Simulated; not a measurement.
Input

```yaml
crystal:
  lattice:
    - [0.0, 2.514509054, 2.514509054]
    - [2.514509054, 0.0, 2.514509054]
    - [2.514509054, 2.514509054, 0.0]
  atoms:
    - { symbol: Fe, position: [0.125, 0.125, 0.125] }
    - { symbol: Fe, position: [0.875, 0.875, 0.875] }
hamiltonian:
  xc: lda
  pseudopotentials:
    kind: paw
    paw:
      Fe: "pseudopotentials/Fe.paw"
basis:
  ecutwfc: 420
  fft_grid_basis: typed
kpoints:
  mp_grid: { grid: [11, 11, 11], shift: [0, 0, 0] }
magnetization:
  spin_polarized: false
scf:
  occupations: { method: fermi_dirac, width: 0.1 }
relax:
  max_steps: 60
  f_tol: 0.01
  cell: {}
```

Output

```
Warning: the record states the generating functional pbe (its physics header spells it `PBE`), which answers neither for hamiltonian.xc's functional nor for the lda family's — results may be inconsistent (PPs are generated against a specific XC)
Engine: dft, aarch64-unknown-linux-gnu
Pseudopotentials: kind: paw
Pseudopotential: Fe, paw, valence charge 16, recommended cutoff 420 eV (normal) 
Functional definition: SPW92
  exchange = slater_x
  correlation = pw_c
Crystal: 2 atoms, lattice volume = 31.797 Å³
Basis set: ecut = 420 eV, 609 PW (Γ)
Bands: 20, of which v1, the nominal top of the filled ones, is band 16 counted from 1 (15 counted from 0)
Symmetry: 48 space group operations
Space group: Fd-3m (ITA 227), of the structure as read, at distance tolerance 3.2e-5 Å
k-points: 56 of 1331
Non-local potential: Fe, projectors of the file, l = 0: 3, l = 1: 2, l = 2: 3, l = 3: 1
PAW form: soft (Blöchl's): semilocal exchange-correlation on the pseudo side does not see the compensation charge
PAW frozen core: Fe, regenerated for the run's functional, and the local potential with it (the file was generated under x = pbe(κ = 0.804, μ = 0.2195149727645171), c = pbe(β = 0.06672455060314922))
PAW one-centre angular grid: Fe, 590 points (default); XC on 64 Gauss nodes
Initial density: superposition of atomic densities (neutral atoms: chi_scale 0, normalization atom), corrected by the library's trained network
Initial wavefunctions: pseudopotential atomic-orbital guess
Functional: x = slater, c = lda
SCF iter   1: F=—  HF=-8837.217337 eV  |F-HF|=—  |Δ(HF+E_count)|=         —  Δρ=1.08e-2  dr2=9.69e-3  ethr=1.77e-3  ⟨swp⟩=4.2  Hψ=4269  notcnv=0
SCF iter   2: F=—  HF=-8837.215863 eV  |F-HF|=—  |Δ(HF+E_count)|=   1.47e-3  Δρ=5.43e-3  dr2=3.91e-3  ethr=3.03e-5  ⟨swp⟩=2.2  Hψ=2050  notcnv=0
SCF iter   3: F=—  HF=-8837.215100 eV  |F-HF|=—  |Δ(HF+E_count)|=   7.64e-4  Δρ=1.28e-3  dr2=3.52e-4  ethr=1.22e-5  ⟨swp⟩=2.0  Hψ=1456  notcnv=0
SCF iter   4: F=—  HF=-8837.215026 eV  |F-HF|=—  |Δ(HF+E_count)|=   7.36e-5  Δρ=5.58e-4  dr2=1.28e-4  ethr=1.10e-6  ⟨swp⟩=2.6  Hψ=1946  notcnv=0
SCF iter   5: F=—  HF=-8837.215003 eV  |F-HF|=—  |Δ(HF+E_count)|=   2.34e-5  Δρ=1.40e-4  dr2=9.22e-6  ethr=4.02e-7  ⟨swp⟩=2.2  Hψ=1485  notcnv=0
SCF iter   6: F=—  HF=-8837.215005 eV  |F-HF|=—  |Δ(HF+E_count)|=   2.81e-6  Δρ=3.26e-5  dr2=1.99e-7  ethr=2.88e-8  ⟨swp⟩=2.0  Hψ=1536  notcnv=0
SCF iter   7: F=-8837.215005 eV  HF=-8837.215005 eV  |F-HF|=1.39e-9  |Δ(HF+E_count)|=   8.29e-8  Δρ=7.41e-6  dr2=1.16e-8  ethr=3.13e-10  ⟨swp⟩=4.0  Hψ=3734  notcnv=0
SCF 1 converged in 7 iterations: F = -8837.215005 eV  dr2 = 1.16e-8
relax step   1: F+E_penalty+E_count = -8837.21500539 eV  Δ(F+E_penalty+E_count) = +0.000e0 eV  max|allowed force component| = 3.701e-17 eV/Å  Δτ_max = 0.0000 Å  P = -21.785 GPa  Ω = 31.797 Å³  (7 SCF iters, dr2 threshold 1.00e-7 eV, accepted)
...
Initial wavefunctions: pseudopotential atomic-orbital guess (no wavefunctions were taken with the density)
iter 1 solved again at ethr=1.18e-7 eV; its pass at ethr=3.10e-3 eV (dr2=3.79e-5 eV) is discarded
SCF iter   1: F=—  HF=-8837.603507 eV  |F-HF|=—  |Δ(HF+E_count)|=         —  Δρ=3.62e-4  dr2=1.09e-5  ethr=1.18e-7  ⟨swp⟩=3.0  Hψ=7755  notcnv=0
SCF iter   2: F=—  HF=-8837.603515 eV  |F-HF|=—  |Δ(HF+E_count)|=   8.36e-6  Δρ=3.03e-4  dr2=1.12e-5  ethr=3.42e-8  ⟨swp⟩=2.4  Hψ=1797  notcnv=0
SCF iter   3: F=—  HF=-8837.603512 eV  |F-HF|=—  |Δ(HF+E_count)|=   3.94e-6  Δρ=8.95e-5  dr2=9.58e-7  ethr=3.42e-8  ⟨swp⟩=2.0  Hψ=1542  notcnv=0
SCF iter   4: F=—  HF=-8837.603510 eV  |F-HF|=—  |Δ(HF+E_count)|=   1.74e-6  Δρ=1.13e-5  dr2=8.32e-9  ethr=2.99e-9  ⟨swp⟩=2.8  Hψ=2151  notcnv=0
SCF iter   5: F=—  HF=-8837.603510 eV  |F-HF|=—  |Δ(HF+E_count)|=   8.70e-8  Δρ=1.98e-6  dr2=2.38e-10  ethr=2.60e-11  ⟨swp⟩=2.2  Hψ=2137  notcnv=0
SCF iter   6: F=—  HF=-8837.603510 eV  |F-HF|=—  |Δ(HF+E_count)|=  5.09e-11  Δρ=4.39e-7  dr2=3.70e-11  ethr=1.00e-12  ⟨swp⟩=6.0  Hψ=5642  notcnv=0
SCF iter   7: F=-8837.603510 eV  HF=-8837.603510 eV  |F-HF|=1.82e-12  |Δ(HF+E_count)|=  5.46e-12  Δρ=4.58e-8  dr2=6.30e-13  ethr=1.00e-12  ⟨swp⟩=5.4  Hψ=4849  notcnv=0
SCF 5 converged in 7 iterations: F = -8837.603510 eV  dr2 = 6.30e-13
relax step   5: F+E_penalty+E_count = -8837.60350985 eV  Δ(F+E_penalty+E_count) = +3.217e-3 eV  max|allowed force component| = 2.776e-16 eV/Å  Δτ_max = 0.0000 Å  P = -0.032 GPa  Ω = 26.898 Å³  stress off target by 3.20e-2 GPa  SCF on the basis re-selected at this cell (its energy is not comparable with the rows above)  (7 SCF iters)
basis re-selected at this cell: Δ(F+E_penalty+E_count) = +3.217e-3 eV, ΔP = -0.025 GPa vs the last step (what re-selecting the basis moved, of the pressure what is left beyond the Pulay correction that the steps carried, after the strain that the cell walked since its last selection, with what the two solves' SCF thresholds leave and, on support functions, any second-order correction that the steps lacked; it is no measure of the basis error at this ecutwfc). This SCF's stress stands 3.20e-2 GPa from its target on what of the cell is left free (relax.cell.stress_tol is 5.00e-2 GPa) and its largest allowed force component is 2.78e-16 eV/Å (relax.f_tol is 1.00e-2 eV/Å): within both
SCF converged after 7 iterations
Free energy (F): -8837.603510 eV
Harris-Foulkes:  -8837.603510 eV  (|F-HF|=1.82e-12)
Internal energy: -8837.527175 eV  (E = F + TS)
E sigma→0 (E₀):  -8837.565342 eV
Entropy (-TS):   -0.076335 eV (-38.168 meV/atom)
Fermi energy:    14.557471 eV
--- Per-component energies (eV) ---
  E_band       = -549.723035
  E_kinetic    = 717.527009
  E_local      = -5146.429076  (includes V_loc(G=0)·N_el)
  E_nonlocal   = 442.261143
  E_hartree    = 2172.686500
  E_xc         = -235.514505
  E_vxc        = -304.819915  (∫ρ·V_xc dr)
  E_paw        = -2613.785793  (= ΣΔE_a)
  E_vpaw       = -603.636678  (= ΣTr[D̂ρ^β])
  E_aug_tail   = 0.001418  (compensation charges beyond the density's cutoff)
  E_ewald      = -4175.076942
  E_core_change = 0.803071  (= ΣΔE_core)
  E_smearing   = -0.076335  (= −TS)
  E_closure    = 0.000000  (closes the sum)
  Σ components = -8837.603510   (vs F -8837.603510, Δ=0.00e0)
--- Forces (eV/Å), atoms counted from 1 ---
  atom   1  Fe    -0.00000000    -0.00000000    -0.00000000
  atom   2  Fe     0.00000000     0.00000000     0.00000000
  max |Σ_I F_I| component: 3.70e-17 eV/Å
--- Stress (GPa, compression-positive) ---
       -0.032017       0.000000       0.000000
        0.000000      -0.032017      -0.000000
        0.000000      -0.000000      -0.032017
  P = ⅓ Tr σ = -0.0320 GPa (-0.320 kbar)
--- Relaxed structure (4 steps of the walk, 4 accepted, 1 SCFs on fresh bases) ---
  F+E_penalty+E_count = -8837.60350985 eV   max|allowed force component| = 2.776e-16 eV/Å   (the final SCF, on the basis selected at the relaxed cell)
  cell:  # Å, volume = 26.8976 Å³
    - [-3.261038105028769e-33, 2.37808831965754, 2.37808831965754]
    - [2.37808831965754, 3.184607524535335e-33, 2.37808831965754]
    - [2.37808831965754, 2.37808831965754, 6.547553062270833e-33]
  atoms:
    - { symbol: Fe, position: [0.125, 0.125, 0.125] }
    - { symbol: Fe, position: [0.8750000000000001, 0.8750000000000001, 0.8750000000000001] }
```

Cost: the run behind this (2 atoms in its input) took 5 s of wall time on 2 threads of Arm Neoverse V1. The host was shared, so the time is rough. The program was a development build.
